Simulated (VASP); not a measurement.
Here is a VASP 6.6.1 calculation.

File INCAR:

```
SYSTEM = TiTe
PREC = Accurate ; ENCUT = 520
EDIFF = 1E-6 ; ISMEAR = 0
SIGMA = 0.02 ; LREAL = .False.
LASPH = .True. ; NELM = 60
ALGO = Fast ; ISIF = 2
LWAVE = .False. ; LCHARG = .False.
GGA = PE ; LORBIT = 10
```

The input KPOINTS:

```
regular mesh
0
Gamma
  7 7 7
  0 0 0
```

POSCAR

```
TiTe
1.0
    0.0000000000      3.3105989600      3.3105989600
    3.3105989600      0.0000000000      3.3105989600
    3.3105989600      3.3105989600      0.0000000000
Ti Te
1 1
Direct
    0.0000000000      0.0000000000      0.0000000000
    0.2500000000      0.2500000000      0.2500000000
```

Potentials or basis: VASP PAW PBE potentials, release 64 (Ti_sv, Te).

Command:

```sh
$ cat potpaw_PBE.64/Ti_sv/POTCAR potpaw_PBE.64/Te/POTCAR > POTCAR
$ mpirun -np 1 vasp_std > vasp.out
```

(1) What does it give for the pressure?

(2) Estimate the band gap on the k mesh.

Answers

(1) -6.3 GPa.

(2) none (metal or under the smearing width).

The VASP run behind this (2 atoms in its input) took 96 s (wall time) on one MPI rank of Intel Xeon Platinum 8375C (Ice Lake). The host was shared with other jobs.
